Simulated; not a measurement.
The calculation used an electronic-structure code, DFT PBE, scalar-relativistic, plane waves, PAW. All cells share a 420 eV cutoff and Γ-centred k meshes spaced about 0.3 Å⁻¹ or finer (0.25 for metals, 2π included). No spin polarisation in the final relaxations.

These are static total energies at zero pressure. All come from trial cells, and lower structures may exist.

Problem. These unrelaxed guesses for Ge₄BC₃ are each relaxed within their symmetry. Order them by the energy at which they end, lowest first.
1.

```
Ge B C
1.0
    -2.45000    2.45000    4.90000
     2.45000   -2.45000    4.90000
     2.45000    2.45000   -4.90000
Ge B C
4 1 3
Direct
  0.12500 0.12500 0.50000
  0.62500 0.62500 0.50000
  0.37500 0.87500 0.00000
  0.87500 0.37500 0.00000
  0.00000 0.00000 0.00000
  0.50000 0.50000 0.00000
  0.25000 0.75000 0.50000
  0.75000 0.25000 0.50000
```

2.

```
Ge B C
1.0
     3.46500    0.00000    0.00000
    -1.73250    3.00078    0.00000
     0.00000    0.00000   11.31000
Ge B C
4 1 3
Direct
  0.00000 0.00000 0.50000
  0.66667 0.33333 0.75000
  0.00000 0.00000 0.00000
  0.33333 0.66667 0.25000
  0.00000 0.00000 0.18750
  0.00000 0.00000 0.68750
  0.66667 0.33333 0.93750
  0.33333 0.66667 0.43750
```

3.

```
Ge B C
1.0
     5.17000    0.00000    0.00000
    -2.58500    4.47735    0.00000
     0.00000    0.00000   10.16000
Ge B C
8 2 6
Direct
  0.00000 0.00000 0.64000
  0.00000 0.50000 0.64000
  0.50000 0.00000 0.64000
  0.50000 0.50000 0.64000
  0.50000 0.00000 0.36000
  0.50000 0.50000 0.36000
  0.00000 0.00000 0.36000
  0.00000 0.50000 0.36000
  0.33333 0.66667 0.00000
  0.66667 0.33333 0.00000
  0.83333 0.16667 0.00000
  0.66667 0.83333 0.00000
  0.83333 0.66667 0.00000
  0.16667 0.33333 0.00000
  0.16667 0.83333 0.00000
  0.33333 0.16667 0.00000
```

Solution. 3 (ends in P6/mmm, 0 meV/atom), 2 (ends in P3m1, 67 meV/atom), 1 (ends in I-42m, 98 meV/atom). Even the lowest end lies +0.41 eV/atom against the elements.

Weakly bound directions are ill-defined at this level, which has no dispersion term (P6/mmm), and this can change margins and order among such cells. In P3m1, I-42m an odd number of electrons in the primitive cell allows no gap without spin; a larger cell or a magnetic state could open one. A magnetic state wasn't ruled out in cells without spin, among them P3m1, I-42m. With atoms moved at random, P3m1 came back. The P6/mmm cell has imaginary phonons, to 114i cm⁻¹ on its k mesh, which in a cell without a gap can be an artefact. Without a clear test, and held by symmetry: I-42m. Some candidate types were left out of the draw beforehand, so a known form may be missing.

Timing: 6 of the runs behind this (PBE cell relaxation; inputs of 8 to 16 atoms) needed 51 s to 3.9 min of wall time each (median 1.8 min), on one thread of AMD EPYC 7R43 (Zen 3). Launch command: `dft run input.yaml --threads 1 --pin off --max-ram 2560MiB --backend cpu --events-out ev --progress --plain --runs-dir out`. The hosts were shared with other jobs. The program was a development build.
